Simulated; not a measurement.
# Ge2As3 and Si2As3 in the tetradymite type

Theory: DFT PBE, scalar-relativistic, plane waves, PAW. All cells share a 420 eV cutoff and Γ-centred k meshes spaced at most about 0.3 Å⁻¹ (about 0.25 or finer for metals, 2π included). No spin polarisation.

Energies over the elements count from the elements' standard structures at the same level, with no fitted energy shifts.

Ge2As3 in the tetradymite type (R-3m (No. 166); invented) has a = 3.837 Å, c = 23.937 Å, 20.34 Å³/atom, shortest distance 2.68 Å (As–As), formation energy 0.12 eV/atom, no gap on its mesh:

```xyz
5
Lattice="1.9183 1.1075 7.9788 -1.9183 1.1075 7.9788 0.0000 -2.2150 7.9788" Properties=species:S:1:pos:R:3 pbc="T T T"
Ge    0.0000    0.0000    9.5183
Ge    0.0000    0.0000   14.4182
As    0.0000    0.0000    0.0000
As    0.0000    0.0000    4.7437
As    0.0000    0.0000   19.1928
```

Question: Predict cell, gap and energy of Si2As3 in the same type.

Answer: Si2As3 (invented) has a = 3.697 Å, c = 23.678 Å, 18.68 Å³/atom, shortest distance 2.48 Å (Si–As), formation energy 0.14 eV/atom, no gap on its mesh. The volume per atom changes by -8.2 % and the formation energy by +0.02 eV/atom (from unrounded values). The covalent radius goes from 1.20 Å (Ge) to 1.11 Å (Si), a change of -0.09 Å, and the nearest contact of that site goes from 2.70 Å (Ge–As) to 2.48 Å (Si–As); the electronegativity goes from 2.01 to 1.90. The lowest form of Ge2As3 computed here is another, P1 (invented), 31 meV/atom lower. The lowest form of Si2As3 computed here is another, P-3m1 (invented), 202 meV/atom lower. That form is held by weak contacts, which a level without dispersion describes poorly.

```
Si As
1.0
     1.84828    1.06711    7.89251
    -1.84828    1.06711    7.89251
     0.00000   -2.13422    7.89251
Si As
2 3
Direct
  0.40149 0.40149 0.40149
  0.59851 0.59851 0.59851
  0.78840 0.78840 0.78840
  0.21160 0.21160 0.21160
  0.00000 0.00000 0.00000
```

In Ge2As3 R-3m, Si2As3 R-3m an odd number of electrons in the primitive cell allows no gap without spin; a larger cell or a magnetic state could open one. The reference form of As is held partly by dispersion forces, which this level lacks. A cell with a positive formation energy lies above its elements. Some types were kept out of the candidates beforehand, so the set may lack a known form.

The drop in volume fits the smaller Si atom, but the nearest contact to the group 14 site shortens by far more than the radius does, so the structure isn't simply scaled down. The coordinates show why: Ge lies closest to the central As layer, whereas Si has moved towards the outer one. The As–As contacts between neighbouring slabs, the shortest distance in Ge2As3, lengthen markedly in Si2As3. Silicon thus probably trades a more even environment for a few strong, directional Si–As bonds, leaving the outer As less need to bind across the gap. This would also explain why c contracts proportionally less than a.

Both compounds have five valence electrons fewer per formula unit than Bi2Te3, so the filled bonding bands behind that compound's semiconducting gap can't be carried over. This electron deficiency, together with the preference of Si and Ge for tetrahedral bonding, suggests why the type is unfavourable for both. The small difference in formation energy doesn't establish that Ge suits it better.
